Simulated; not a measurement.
## What a trial cell of Cs2SiO3 relaxes into

All numbers below come from DFT PBE, scalar-relativistic, plane waves, PAW.

Cs2SiO3 was placed on the sites of a reported ScCo3B2 cell (P6/mmm, No. 191), with Si in place of Sc, Cs in place of B, O in place of Co, at a guessed volume.

The final relaxation ran on this input, with the default PAW datasets:

```yaml
crystal:
  lattice:
    - [7.268771277, 0.0, 0.0]
    - [-3.6343856385, 6.2949405802, 0.0]
    - [0.0, 0.0, 3.6865817198]
  atoms:
    - { symbol: Cs, position: [0.3333333333, 0.6666666667, 0.0] }
    - { symbol: Cs, position: [0.6666666667, 0.3333333333, 0.0] }
    - { symbol: Si, position: [0.0, 0.0, 0.0], spin: -0.91 }
    - { symbol: O, position: [0.5, 0.0, 0.5], spin: 1.16 }
    - { symbol: O, position: [0.5, 0.5, 0.5], spin: 1.16 }
    - { symbol: O, position: [0.0, 0.5, 0.5], spin: 1.16 }
basis:
  ecutwfc: 420
kpoints:
  mp_grid: { grid: [6, 6, 10] }
hamiltonian:
  xc: pbe
scf:
  occupations: { method: gaussian, width: 0.1 }
output:
  forces: true
  stress: true
  eigenvalues: true
  populations: true
magnetization:
  spin_polarized: true
relax:
  adjacent_minimum: "off"
  f_tol: 0.01
  max_steps: 80
  cell: { stress_tol: 0.05 }
```

Launched as:

```bash
dft run input.yaml --threads 1 --pin off --max-ram 2560MiB --backend cpu --events-out ev --progress --plain --runs-dir out
```

Time: 4.7 min on 1 thread of Arm Neoverse V1, with other jobs on the host, peak memory 0.63 GiB.

End of the output:

```
SCF converged after 10 iterations
Magnetization: 2.6000 μB (21.3000 up, 18.7000 down)
Absolute magnetization: 4.4737 μB (∫|ρ↑−ρ↓|, with the PAW one-centre terms)
Spin contamination: 0.7494 ħ² per cell (⟨S²⟩ above its minimum at these occupations)
Per-site moments (μB) at R_I (Å): [(0.129018, 1.152471), (0.129018, 1.152471), (-0.623840, 1.484933), (1.065214, 1.152471), (1.065214, 1.152471), (1.065214, 1.152471)]
Free energy (F): -13668.489461 eV
Harris-Foulkes:  -13668.489461 eV  (|F-HF|=2.36e-11)
Internal energy: -13668.454792 eV  (E = F + TS)
E sigma→0 (E₀):  -13668.472127 eV
Entropy (-TS):   -0.034670 eV (-5.778 meV/atom)
Fermi energy:    2.669367 eV
--- Per-component energies (eV) ---
  E_band       = -173.248400
  E_kinetic    = 830.527490
  E_local      = -2188.651925  (includes V_loc(G=0)·N_el)
  E_nonlocal   = 234.036737
  E_hartree    = 834.418693
  E_xc         = -617.721355
  E_vxc        = -571.676709  (∫ρ·V_xc dr)
  E_paw        = -11116.126295  (= ΣΔE_a)
  E_vpaw       = -146.328003  (= ΣTr[D̂ρ^β])
  E_aug_tail   = 0.006899  (compensation charges beyond the density's cutoff)
  E_ewald      = -1644.945035
  E_smearing   = -0.034670  (= −TS)
  E_closure    = 0.000000  (closes the sum)
  Σ components = -13668.489461   (vs F -13668.489461, Δ=0.00e0)
--- Forces (eV/Å), atoms counted from 1 ---
  atom   1  Cs     0.00000000     0.00000000     0.00000000
  atom   2  Cs     0.00000000     0.00000000     0.00000000
  atom   3  Si     0.00000000     0.00000000     0.00000000
  atom   4  O      0.00000000     0.00000000     0.00000000
  atom   5  O      0.00000000     0.00000000     0.00000000
  atom   6  O      0.00000000     0.00000000     0.00000000
  max |Σ_I F_I| component: 1.45e-19 eV/Å
--- Stress (GPa, compression-positive) ---
        0.026921       0.000000       0.000000
        0.000000       0.026921       0.000000
        0.000000       0.000000       0.004790
  P = ⅓ Tr σ = 0.0195 GPa (0.195 kbar)
  k-point 0 ↑: bands = ["-17.2059", "-16.8746", "-14.0312", "-14.0312", "-13.5339", "-4.0607", "-4.0607", "-4.0307", "-3.4819", "-3.4819", "-3.0827", "-2.6039", "0.2462", "0.7280", "0.7280", "0.7824", "0.7824", "1.4011", "1.4886", "1.4886", "1.6356", "3.4536", "3.4536", "5.8162", "7.7127", "8.8809", "9.9408", "9.9408", "10.3887"]
  k-point 1 ↑: bands = ["-17.1627", "-16.8476", "-14.0186", "-14.0186", "-13.5761", "-4.0031", "-4.0031", "-3.9572", "-3.5549", "-3.5549", "-3.1929", "-3.0105", "0.5686", "0.7907", "0.7907", "0.8103", "0.8103", "1.3816", "1.3816", "1.4132", "1.4926", "3.4919", "3.4919", "5.2175", "7.8746", "9.3213", "10.0083", "10.0083", "10.7272"]
  k-point 2 ↑: bands = ["-17.0429", "-16.7756", "-13.9854", "-13.9854", "-13.6944", "-3.8420", "-3.8420", "-3.8147", "-3.7494", "-3.7396", "-3.7396", "-3.4604", "0.8591", "0.8591", "0.9549", "0.9549", "1.1190", "1.1190", "1.1441", "1.1581", "1.4445", "3.6001", "3.6001", "4.0501", "8.3015", "10.1714", "10.1714", "10.4606", "10.9199"]
  k-point 41 ↓: bands = ["-16.5086", "-16.5086", "-12.3172", "-12.3172", "-12.1904", "-4.4771", "-4.4771", "-4.2337", "-3.6290", "-3.6224", "-3.6224", "-3.1475", "1.0258", "1.9897", "2.2771", "2.2771", "2.3623", "2.3623", "2.4075", "2.8308", "2.9625", "2.9625", "3.0813", "3.0813", "8.6044", "8.6044", "9.7301", "9.8102", "9.8102"]
--- Relaxed structure (4 steps of the walk, 4 accepted, 2 SCFs on fresh bases) ---
  F+E_penalty+E_count = -13668.48946140 eV   max|allowed force component| = 2.891e-19 eV/Å   (the final SCF, on the basis selected at the relaxed cell)
  cell:  # Å, volume = 170.8167 Å³
    - [7.402158, 0.000000, 0.000000]
    - [-3.701079, 6.410457, 0.000000]
    - [0.000000, 0.000000, 3.599838]
  atoms:
    - { symbol: Cs, position: [0.333333, 0.666667, 0.000000] }
    - { symbol: Cs, position: [0.666667, 0.333333, 0.000000] }
    - { symbol: Si, position: [0.000000, 0.000000, 0.0] }
    - { symbol: O, position: [0.500000, 0.000000, 0.5] }
    - { symbol: O, position: [0.5, 0.5, 0.5] }
    - { symbol: O, position: [0.000000, 0.5, 0.5] }
--- Löwdin populations: 6 sites ---
  site symbol q [e]    m [muB]
     0     Cs      8.0275     0.1014
     1     Cs      8.0275     0.1014
     2     Si      3.6447    -0.8974
     3      O      6.6670     1.1157
     4      O      6.6670     1.1157
     5      O      6.6670     1.1157
  spilling = 0.007481 (of n_electrons = 40.000000)
```

Absolute energies hang on the potentials; compare differences alone.

The result has space group P6/mmm (No. 191). Cs is coordinated by 6 O at 2.79 Å; around Si lie 2 Si at 3.60 Å and 12 O at 4.12 Å (next Cs at 4.27 Å); around O lie 4 Cs at 2.79 Å.

Against the elements it lies at 0.63 eV/atom. The zero of energy is the elements' standard structures at the same level (O₂ as a molecule); no fitted shifts are applied.

The k mesh leaves about 4 meV/atom of noise in metals.

Symmetry constrained the relaxation, so the result can be a saddle point.